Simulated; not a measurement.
**Equation of state of cadmium, bcc**

Theory: DFT, RPBE, plane waves (420 eV) with PAW, scalar-relativistic. (PAW data from PBE, frozen cores regenerated.)

The cell is scaled uniformly from the relaxed one, with fractional coordinates and shape fixed. Energies are extrapolated to zero smearing, pressures are those at the given smearing. Magnetic state: spin not included.

| V (Å³/atom) | E − E₀ (meV/atom) | P (GPa) |
| --- | --- | --- |
| 21.978 | 44.4 | 5.31 |
| 22.977 | 18.7 | 3.08 |
| 23.976 | 5.0 | 1.43 |
| 24.975 | 0.1 | 0.20 |
| 25.974 | 1.8 | -0.70 |
| 26.973 | 8.2 | -1.36 |
| 27.972 | 18.1 | -1.82 |

Q: Fit a third-order Birch-Murnaghan equation.

A: V₀ = 25.18 Å³/atom, B₀ = 25 GPa, B₀′ = 6.8.

Time and hardware: 7 timed runs behind this (RPBE equation of state) took 0.9 to 1.3 s of wall time each (median 0.99 s), on 2 threads (processor not recorded). The program was a development build.
